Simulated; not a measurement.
Computed with DFT PBE, scalar-relativistic, plane waves, PAW. All cells share a 420 eV cutoff and Γ-centred k meshes spaced about 0.3 Å⁻¹ or finer (0.25 for metals, 2π included). No spin polarisation.

These are static total energies at zero pressure.

Two forms of NaAl₂O₃ were relaxed alike.

A.

```
CELL_PARAMETERS angstrom
2.52929 -4.38055 0.00000
2.52929 4.38055 0.00000
-1.69984 0.00000 5.65279
ATOMIC_POSITIONS crystal
Na 0.16658 0.83342 0.00000
Na 0.83342 0.16658 0.00000
Al 0.00000 0.00000 0.50000
Al 0.33354 0.66646 0.50000
Al 0.66646 0.33354 0.50000
Al 0.50000 0.50000 0.00000
O 0.60704 0.94127 0.32305
O 0.05873 0.39296 0.67695
O 0.94127 0.60704 0.32305
O 0.39296 0.05873 0.67695
O 0.27321 0.27321 0.32368
O 0.72679 0.72679 0.67632
```

B.

```
CELL_PARAMETERS angstrom
4.87572 -2.91640 0.00000
4.87572 2.91640 0.00000
0.00000 0.00000 5.05542
ATOMIC_POSITIONS crystal
Na 0.83047 0.16953 0.98214
Na 0.16953 0.83047 0.48214
Al 0.19202 0.48699 0.99560
Al 0.48699 0.19202 0.49560
Al 0.51301 0.80798 0.99560
Al 0.80798 0.51301 0.49560
O 0.85509 0.60206 0.83754
O 0.39794 0.14491 0.83754
O 0.20635 0.79365 0.00999
O 0.60206 0.85509 0.33754
O 0.14491 0.39794 0.33754
O 0.79365 0.20635 0.50999
```

**Question.** Which would you expect to be lower, and how large is the difference?

**Answer.** B is lower, by 87 meV/atom. A has Na and Al ordered on rock salt sites, space group C2/m (No. 12), 10.4 Å³/atom and a gap of 1.60 eV on its mesh; B has space group Cmc2_1 (No. 36), 12.0 Å³/atom and no gap. Counting O atoms around Al and Na (those within 1.25 times the shortest such distance or 1.15 times the sum of covalent radii, 1.27 where that leaves under three; a plus sign parts nearer from farther groups; the shortest distance is added where it exceeds 1.18 times the sum of covalent radii; a slash parts the counts of unlike sites), A has Na 6, Al 6/6 from 2.5 Å and B has Na 1+1+3, Al 4. The lower one is the more open, so pressure narrows the difference. Both come from trial cells of a structure search, whose lowest cell (P1, 15.6 Å³/atom) lies 38 meV/atom below the lower of the two.

Kohn–Sham gaps at this level usually fall short of measured ones. Trial moments fell under 0.15 μB along the way in Cmc2_1; another start might hold them. With atoms moved at random, A went lower on a coarse mesh, which no converged run confirmed. Other cells relaxed within their symmetry can be saddle points. Some types were kept out of the candidates beforehand, so the set may lack a known form.

Wall time of the runs with 12 atoms in the input, where recorded: PBE single point (2 runs), 26 to 27 s each; PBE cell relaxation (3 runs), 50 s to 10 min each. They ran on one thread of Intel Xeon 6975P-C (Granite Rapids). Launch command: `dft run input.yaml --threads 1 --pin off --max-ram 2560MiB --backend cpu --events-out ev --progress --plain --runs-dir out`. Each time covers all that its run computed. The hosts were shared, so the times are rough. The program was a development build.
